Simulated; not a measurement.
# AlGaO3: the cell at several levels of theory

How does the equilibrium cell of AlGaO3 built on the corundum host prototype depend on the functional? It is relaxed with PBE, r2SCAN and PBEsol. This is a trial cell built on a prototype, not taken from a measured structure, and it needn't be the compound's ground state.

Code: an electronic-structure code. PAW datasets, plane waves, zero pressure. Note: simulated data, non-magnetic, for a generated structure that need not be the stable one.

## 1. The cell

This is the cell as the run starts from it, not yet at rest; its lengths are not the crystal's.

The symmetry is R-3 (No. 148, trigonal); a = 4.812 Å, c = 13.134 Å in the conventional setting, 8.78 Å³ an atom. Around Al lie 6 O at 1.88–1.99 Å; around Ga lie 6 O at 1.88–1.99 Å; around O lie 2 Ga at 1.88–1.99 Å and 2 Al at 1.88–1.99 Å.

The structure in full:

```
Al Ga O
1.0
     2.40579    1.38898    4.37805
    -2.40579    1.38898    4.37805
     0.00000   -2.77797    4.37805
Al Ga O
2 2 6
Direct
  0.85210 0.85210 0.85210
  0.14790 0.14790 0.14790
  0.64790 0.64790 0.64790
  0.35210 0.35210 0.35210
  0.75000 0.44385 0.05615
  0.94385 0.25000 0.55615
  0.05615 0.75000 0.44385
  0.44385 0.05615 0.75000
  0.55615 0.94385 0.25000
  0.25000 0.55615 0.94385
```

## 2. PBE: cell and atoms

The input, input.yaml:

```yaml
crystal:
  lattice:
    - [2.40578977, 1.38898337, 4.37804635]
    - [-2.40578977, 1.38898337, 4.37804635]
    - [0.0, -2.77796674, 4.37804635]
  atoms:
    - { symbol: Al, position: [0.852096, 0.852096, 0.852096] }
    - { symbol: Ga, position: [0.647904, 0.647904, 0.647904] }
    - { symbol: Ga, position: [0.352096, 0.352096, 0.352096] }
    - { symbol: Al, position: [0.147904, 0.147904, 0.147904] }
    - { symbol: O, position: [0.75, 0.4438545, 0.0561455] }
    - { symbol: O, position: [0.9438545, 0.25, 0.5561455] }
    - { symbol: O, position: [0.0561455, 0.75, 0.4438545] }
    - { symbol: O, position: [0.4438545, 0.0561455, 0.75] }
    - { symbol: O, position: [0.5561455, 0.9438545, 0.25] }
    - { symbol: O, position: [0.25, 0.5561455, 0.9438545] }
kpoints:
  mp_grid: { grid: [6, 6, 6] }
hamiltonian:
  xc: pbe
scf:
  occupations: { method: fermi_dirac, width: 0.02 }
relax:
  f_tol: 0.005
  cell: {}
```

The run is started by

```console
dft run input.yaml --threads 4 --pin off --max-ram 6451MiB --backend cpu --events-out ev --progress --plain --runs-dir out
```

After this run come: Relaxation with r2SCAN; Relaxing with PBEsol.

Q: Predict the outcome of this session. Wanted: for each run, a; c; volume; space group; SCF geometries.

As calculated:

| level | a (Å) | c (Å) | volume (Å³/atom) | space group | SCF geometries |
| --- | --- | --- | --- | --- | --- |
| PBE | 4.929 | 13.400 | 9.397 | R-3 | 13 |
| r2SCAN | 4.868 | 13.241 | 9.059 | R-3 | 8 |
| PBEsol | 4.884 | 13.253 | 9.125 | R-3 | 10 |

The first relaxation changed the volume by +7.1 % from the start. r2SCAN gives the smallest cell and PBE the largest; they differ by 3.7 % in volume, a mean of 1.2 % in length.

Wall times with 10 atoms in the input: PBEsol relaxation, 22 s; PBE relaxation, 29 s; r2SCAN relaxation, 39 s. They ran on 4 threads of Arm Neoverse V1. The times give a sense of scale, and aren't a controlled comparison. The machines were shared, so the times are rough. The program was a development build.
